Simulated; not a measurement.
Formation energy of WC-type GdTe

Computed with an electronic-structure code (plane waves, PAW, 420 eV cutoff): PBEsol, scalar-relativistic, collinear spin, 10×10×8 k-mesh, Gaussian smearing of 0.05 eV; PAW files: the program's generated set soft_2.

This is a trial structure: such lanthanide and actinide compounds mostly take the rock-salt structure.

It takes space group P-6m2 (No. 187, hexagonal). The conventional cell has a = 4.076 Å, b = 4.076 Å, c = 4.054 Å, α = 90.00°, β = 90.00°, γ = 120.00°. Gd (site symmetry -6m2) has 6 Te at 3.11 Å as nearest neighbours. Te (site symmetry -6m2) has 6 Gd at 3.11 Å as nearest neighbours. (Shells end 15 % past the nearest neighbour.)

The elements were computed in their standard states with the same datasets, cutoff and functional. The compound's run is ferromagnetic, with site spin moments Gd 7.24 μB. Total energies depend on the potentials used, so only differences within one code and one set of settings carry meaning.

Energy of the relaxed cell (2 atoms, smearing extrapolated to zero): -16132.325 eV. Elements, in eV/atom: Gd -9227.984, Te -6901.513.

What is the formation energy?

[-16132.325 − (1 × -9227.984 + 1 × -6901.513)] / 2 = -1.41 eV/atom, or -136 kJ per mole of atoms.

The value is for 0 K, without zero-point energy. A negative value shows stability against the elements alone, not against other compounds or structures.

Without a U the 4f levels of Gd lie too near the Fermi level, so their share of the states there, and what hangs on it, is overstated. These numbers lack spin–orbit coupling. The run wasn't fully tested for a lower electronic state. Site moments are of spin, integrated over atomic spheres. No antiparallel order was tried.

Timing: the run behind this (2 atoms in its input, 2 SCF iterations) took 47 s (wall time) on 4 threads (processor not recorded). The command was `dft run input.yaml --threads 4 --pin off --max-ram 4096MiB --backend cpu --events-out ev --progress --plain --runs-dir out`. The program was a development build.
